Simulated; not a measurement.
**LaAs (rocksalt): other levels of theory at one geometry**

One table from this session's results is given with a row withheld; the runs are named, their logs left out.

Program: an electronic-structure code. Level of theory: DFT at several levels, plane waves, PAW. These are calculated values, not measurements.

1 further run of the same task is left out (it didn't finish).

## The starting structure

The structure is cubic, space group Fm-3m (No. 225). Conventional cell: a = 6.195 Å, b = 6.195 Å, c = 6.195 Å, α = 90.00°, β = 90.00°, γ = 90.00°. Around La (site symmetry m-3m) lie 6 As at 3.10 Å. As (site symmetry m-3m) has 6 La at 3.10 Å as nearest neighbours.

As a file:

```cif
data_structure
_symmetry_space_group_name_H-M 'P 1'
_symmetry_Int_Tables_number 1
_cell_length_a 4.3806
_cell_length_b 4.3806
_cell_length_c 4.3806
_cell_angle_alpha 60.000
_cell_angle_beta 60.000
_cell_angle_gamma 60.000
_cell_volume 59.44
loop_
_atom_site_label
_atom_site_type_symbol
_atom_site_fract_x
_atom_site_fract_y
_atom_site_fract_z
_atom_site_occupancy
La1 La 0.50000 0.50000 0.50000 1
As1 As 0.00000 0.00000 0.00000 1
```

This cell comes from an earlier session at PBE: 29.720 Å³/atom at -0.01 GPa, on a 10×10×10 mesh, metallic.

Levels to run: PBE+SOC; r²SCAN; PBEsol; LDA. Hardware: 2 threads of Intel Xeon Platinum 8488C (Sapphire Rapids), shared host.

Set-up of the first run:

input.yaml

```yaml
crystal:
  lattice:
    - [0.0, 3.0975307249, 3.0975307249]
    - [3.0975307249, 0.0, 3.0975307249]
    - [3.0975307249, 3.0975307249, 0.0]
  atoms:
    - { symbol: La, position: [0.5, 0.5, 0.5] }
    - { symbol: As, position: [0.0, 0.0, 0.0] }
basis:
  ecutwfc: 420
  ecutrho_ratio: 4
kpoints:
  mp_grid: { grid: [10, 10, 10] }
hamiltonian:
  xc: pbe
scf:
  occupations: { method: gaussian, width: 0.05 }
output:
  forces: true
  stress: true
  eigenvalues: true
  populations: true
  hubbard: { sites: [{ species: La, l: f }] }
  dos: { projected: true, de: 0.02 }
  write_density: true
  write_potential: true
  elf: true
  volumetric_format: npy
magnetization:
  noncollinear: true
  spin_orbit: true
```

Started as:

```
> dft run input.yaml --threads 2 --pin off --max-ram 3072MiB --backend cpu --events-out ev --progress --plain --runs-dir out
```

Steps of the session up to this table: PBE+SOC; r²SCAN; PBEsol; LDA.

One table of the session follows, with a row left open; its other results are not shown here.

```
  level  pressure (GPa)
    PBE             0.0
    LDA            -4.2
 PBEsol               ?
PBE+SOC            -0.1
 r²SCAN             0.2
```

Q: Estimate the row for PBEsol from the others.

As computed: pressure (GPa): -2.7. In the column «pressure (GPa)» it lies between LDA (-4.2) and PBE+SOC (-0.1).

The pressure runs from -4.2 GPa (LDA) to 0.2 GPa (r²SCAN); a negative pressure means that level wants a smaller cell, a positive one a larger cell. The gap is widest with r²SCAN (0.07 eV) and closes with PBE, LDA, PBEsol, PBE+SOC. Total energies of different levels have different zeros and can't be compared.

Wall time of the runs with 2 atoms in the input: PBEsol single point, 1.4 s; LDA single point, 1.4 s; r2SCAN single point, 3.2 s; PBE single point, 7.2 s; PBE single point with spin-orbit coupling, 9.4 s. They ran on 2 threads of Intel Xeon Platinum 8488C (Sapphire Rapids). The times give a sense of scale, and aren't a controlled comparison. The machines were shared, and the program was a development build.
